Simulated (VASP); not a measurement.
A run of VASP 6.6.1:

Contents of INCAR:

```
PREC     = Accurate       # precision mode
ENCUT    = 520            # plane-wave cutoff, eV
EDIFF    = 1E-6           # SCF threshold, eV
ISMEAR   = -1             # smearing method
SIGMA    = 0.02           # smearing width, eV
LREAL    = False          # projectors in reciprocal space
LASPH    = True           # aspherical terms in the spheres
NELM     = 100            # most SCF steps
ALGO     = Normal         # electronic algorithm
ISIF     = 2              # what is computed and relaxed
LWAVE    = False          # write WAVECAR
LCHARG   = True           # write CHGCAR
GGA      = PE             # functional
LELF     = True           # ELF
LVHAR    = True         
NBANDS   = 21             # bands
```

File KPOINTS:

```
Automatic mesh
0
Gamma
  6 6 6
```

File POSCAR:

```
Ag2O
1.0
    0.0000000000      2.8514681938      2.8514681938
    2.8514681938      0.0000000000      2.8514681938
    2.8514681938      2.8514681938      0.0000000000
O Ag
1 2
Direct
    0.0000000000      0.0000000000      0.0000000000
    0.2500000000      0.2500000000      0.2500000000
    0.7500000000      0.7500000000      0.7500000000
```

Potentials or basis: VASP PAW PBE potentials, release 64 (O, Ag).

Launch:

```bash
$ cat potpaw_PBE.64/O/POTCAR potpaw_PBE.64/Ag/POTCAR > POTCAR
$ mpirun -np 1 vasp_std > vasp.out
```

Hardware: 1 thread of Intel(R) Xeon(R) Platinum 8259CL CPU @ 2.50GHz (Skylake/Cascade Lake) (shared host).

Problem. How long does it take, and how much memory?

Solution. It took 28 s on 1 thread of Intel(R) Xeon(R) Platinum 8259CL CPU @ 2.50GHz (Skylake/Cascade Lake), with other jobs on the host, peak memory 0.16 GiB. Counts: scf iterations 13, k points 16.
